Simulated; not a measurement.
The elements of this relaxed trial crystal are hidden behind letters.

```
lattice vectors (Å)
   4.3078    0.0000    0.0000
  -2.1539    3.7307    0.0000
   0.0000    0.0000   19.7446
fractional positions
X 0.3333 0.6667 0.8291
X 0.6667 0.3333 0.3291
X 0.6667 0.3333 0.1709
X 0.3333 0.6667 0.6709
X 0.0000 0.0000 0.0000
X 0.0000 0.0000 0.5000
Z 0.6667 0.3333 0.9007
Z 0.3333 0.6667 0.4007
Z 0.6667 0.3333 0.5993
Z 0.3333 0.6667 0.0993
```

Level of theory: DFT PBE, scalar-relativistic, plane waves, PAW. The final run on the 10-atom cell used 420 eV, a Γ-centred 12×12×2 mesh, 0.10 eV smearing and no spin polarisation.

```
Space group                                 : P6_3/mmc (No. 194)
Conventional cell                           : a = 4.308 Å, c = 19.745 Å
Volume per atom                             : 31.73 Å³
Density                                     : 5.26 g/cm³
Formation energy                            : −0.31 eV/atom
Gap on the 12×12×2 mesh of the 10-atom cell : 0 eV (a metal)
```

Energies are uncorrected and count from the elements' standard states at the same level.

Q: X is a p-block element of period 5 and Z is a p-block element of period 4. Which elements are they?

A: X = In, Z = Se, so the formula is In3Se2. Density times volume gives a mean mass of 5.26 × 31.73/1.6605 = 100.5 u per atom, and this set has 100.5 u. Among the elements that the hints allow, noble gases aside, only these give it. In on a site of symmetry 3m has 3 Se at 2.86 Å and 1 In at 3.12 Å; In on a site of symmetry -3m is surrounded by 6 Se at 3.17 Å; Se has 3 In at 2.86 Å and 3 In at 3.17 Å.

A structure relaxed within its symmetry needn't be a true minimum. Another cell of the same search, in R-3m, lies 77 meV/atom lower, so this cell isn't the stable form at this level.

Run times: 3 of the runs behind this (PBE cell relaxation; inputs of 5 to 10 atoms) took 68 s to 9.4 min of wall time each, on one thread of Arm Neoverse V1. Launch command: `dft run input.yaml --threads 1 --pin off --max-ram 2560MiB --backend cpu --events-out ev --progress --plain --runs-dir out`. The hosts were shared, and the program was a development build.
